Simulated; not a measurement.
Relaxed sheet of SnO₂ (a trial structure of the 1H type), cell area A = 8.271 Å²:

```xyz
3
Lattice="3.0904 0.0000 0.0000 -1.5452 2.6763 0.0000 0.0000 0.0000 32.0000" Properties=species:S:1:pos:R:3 pbc="T T F"
Sn    0.0000    0.0000   16.0000
O     0.0000    1.7842   17.2305
O     0.0000    1.7842   14.7695
```

These are results of DFT PBE+D3(BJ), scalar-relativistic, plane waves, PAW, not measurements. Settings: cutoff 420 eV, Γ-centred mesh 12×12×1 on the computed 3-atom cell, Gaussian smearing of 0.02 eV; no spin polarisation. The sheet is isolated along c (Coulomb cut-off).

Under biaxial strain, atoms relaxed, stress positive in compression; ΔE is the free energy at this smearing, of which the stress is the derivative:

| strain (%) | σxx (N/m) | σyy (N/m) | ΔE (meV/cell) | thickness (Å) |
| --- | --- | --- | --- | --- |
| -2 | 4.535 | 4.535 | 44.95 | 2.475 |
| +2 | -3.754 | -3.754 | 40.55 | 2.451 |

Problem. Which in-plane elastic constants follow from the stresses?

Solution. With εxx = εyy = ε the tension along x is (C11 + C12)ε. The central difference gives C11 + C12 = (4.535 − (-3.754))/0.04 = 207.2 N/m and C22 + C12 = 207.2 N/m. The layer modulus for a change of area, (C11 + C22 + 2C12)/4, is 103.6 N/m.

Problem. Do the energies agree?

Solution. The second difference [ΔE(−ε) + ΔE(+ε)]/(A·ε²) = (44.95 + 40.55) meV/(8.271 Å² × 0.0004) × 16.02 N/m per eV/Å² = 414.0 N/m should equal C11 + C22 + 2C12 = 414.4 N/m; they differ by 0.1 %, so the two routes agree. The stress in compression and in tension differ in size because of the third-order constants.

Problem. The unstrained thickness between the outer atoms is 2.461 Å. How does it respond?

Solution. d ln t/dε = (2.451 − 2.475)/(2.461 × 0.04) = -0.24: the sheet thins as it is stretched, as its bonds turn towards the plane.

The sheet resists a change of area with a layer modulus of 103.6 N/m, and compression costs more than equal stretching, as expected when short-range repulsion steepens faster than bonding weakens. The thickness response of -0.24 is much weaker than rigid Sn–O bonds would require. The bonds therefore lengthen as well as tilt under tension, and bond stretching probably supplies much of the stiffness.

The geometry suggests why the thickness yields so little. In the prismatic arrangement the two oxygens lie directly above one another, so the 2.461 Å thickness is also their separation, which is short for non-bonded oxide ions. Thinning pushes them closer still. Sn(IV), with its filled d shell, has no ligand-field gain to offset this repulsion, so an octahedral layer with staggered oxygens would probably be favoured. Equal biaxial strain fixes only the sum of C11 and C12, leaving the in-plane Young's modulus, Poisson ratio and resistance to shear undetermined.

Wall times with 3 atoms in the input, where recorded: PBE+D3(BJ) cell relaxation, 10 s; PBE+D3(BJ) relaxation (5 runs), 15 to 19 s each. They ran on one thread of AMD EPYC 9R45 (Zen 5). Launch command: `dft run input.yaml --threads 1 --pin off --max-ram 2560MiB --backend cpu --events-out ev --progress --plain --runs-dir out`. Each time covers all that its run computed. The hosts were shared with other jobs. The program was a development build.
